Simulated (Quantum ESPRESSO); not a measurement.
TiTe in Quantum ESPRESSO: the effect of magnetic state

The system is TiTe.

```
Ti Te
1.0
     4.51725    0.00000    0.00000
     0.00000    4.51725    0.00000
     0.00000    0.00000    6.61412
Ti Te
2 2
Cartesian
  0.0000 0.0000 0.0000
  2.2586 2.2586 0.0000
  2.2586 0.0000 1.7660
  0.0000 2.2586 4.8482
```

The cell was built by a generator and needn't be a form met in nature.

Alike in all runs:

| Property | Result |
| --- | --- |
| Program | Quantum ESPRESSO 7.5 |
| Task | single point |
| Functional | PBE |
| Potentials or basis | PseudoDojo 0.4.1 SR PBE standard |
| Cutoff | 1143 eV |
| Density cutoff | 4572 eV |
| k mesh | 2 × 2 × 2 |
| Occupations | gaussian, width 0.05 eV |
| Hubbard terms | Ti d U = 4 eV |

**Question.** One run gave: largest force 0.09 eV/Å. Which magnetic state did it use?
A. nm_spin
B. nm
C. afm
D. ferri

**Answer.** C.

| magnetic state | spin | starting moments | fixed moment | largest force (eV/Å) |
| --- | --- | --- | --- | --- |
| nm | no spin polarisation | - | - | 0.39 |
| nm_spin | collinear spin, zero start | [0.0, 0.0, 0.0, 0.0] μB | 0 μB | 0.39 |
| afm | collinear spin, antiferromagnetic start | [2.0, -2.0, 0.0, 0.0] μB | - | 0.09 |
| ferri | collinear spin, ferrimagnetic start | [2.0, -1.0, 0.0, 0.0] μB | - | 0.05 |

Caveats: all runs use coarse meshes; the U is typed as a test and isn't derived for this compound; U without spin polarisation on a metal has little footing (some runs); the total moment is fixed, so each spin has its own Fermi level (some runs).

Time and hardware: 4 timed runs behind this (PBE+U single point; inputs of 4 atoms) took 34 s to 1.9 min of wall time each, on 2 MPI ranks of Arm Neoverse V1. Launch command: `OMP_NUM_THREADS=1 mpirun -n 2 pw.x -in pw.in > pw.out`. The hosts were shared, so the times are rough.
